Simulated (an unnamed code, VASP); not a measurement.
**Two plane-wave programs on HgTe**

```
CELL_PARAMETERS angstrom
4.43654 0.00000 0.00000
-2.21827 3.84215 0.00000
0.00000 0.00000 10.06290
ATOMIC_POSITIONS crystal
Hg 0.64151 0.64151 0.00000
Hg 0.35849 0.00000 0.66667
Hg 0.00000 0.35849 0.33333
Te 0.54918 0.54918 0.50000
Te 0.45082 0.00000 0.16667
Te 0.00000 0.45082 0.83333
```

Alike in both runs: functional LDA; k mesh 9 × 9 × 4; occupations gaussian, width 0.03 eV; no spin polarisation.

The unnamed code relaxed the structure, and its values are those at the end. VASP's run is a single point on that final structure, the one shown.

|  | VASP | unnamed code |
| --- | --- | --- |
| version | VASP 6.6.1 | unnamed code |
| potentials or method | VASP PAW LDA potentials, release 64 (Hg, Te) | scalar-relativistic, plane waves, PAW |
| plane-wave cutoff (eV) | 520 | 420 |
| valence electrons in the cell | 54 | 108 |

```tsv
	VASP	unnamed code	unnamed code less VASP
gap on the k mesh at the Fermi level (eV)	0.37	0.38	+0.007
least direct gap on the mesh (eV)	0.59	0.59	-0.001
pressure (GPa)	0.4	0.0	-0.40
rms of the force components (eV/Å)	0.023	0.000	-0.0229
```

The two sets of potentials don't hold the same shells in valence. The unnamed code warned: «structure_snapped_to_symmetry».

Caveats: spin-orbit coupling is left out, which moves the levels of the heavy elements; an odd mesh through Γ misses points on the zone boundary, where band edges often lie. Expect the measured gap to be larger: semilocal functionals such as LDA lack the derivative discontinuity.

Run times:

- unnamed code: 28 s of wall time on 8 threads of an Intel Xeon Platinum 8375C (Ice Lake), started by `dft run input.yaml --threads 8 --pin off --max-ram 16384MiB --backend cpu --events-out ev --progress --plain --runs-dir out`.

Each run was timed once on a shared host, so it is rough. The unnamed code's time covers its whole relaxation, of 6 steps. The unnamed code was a development build.
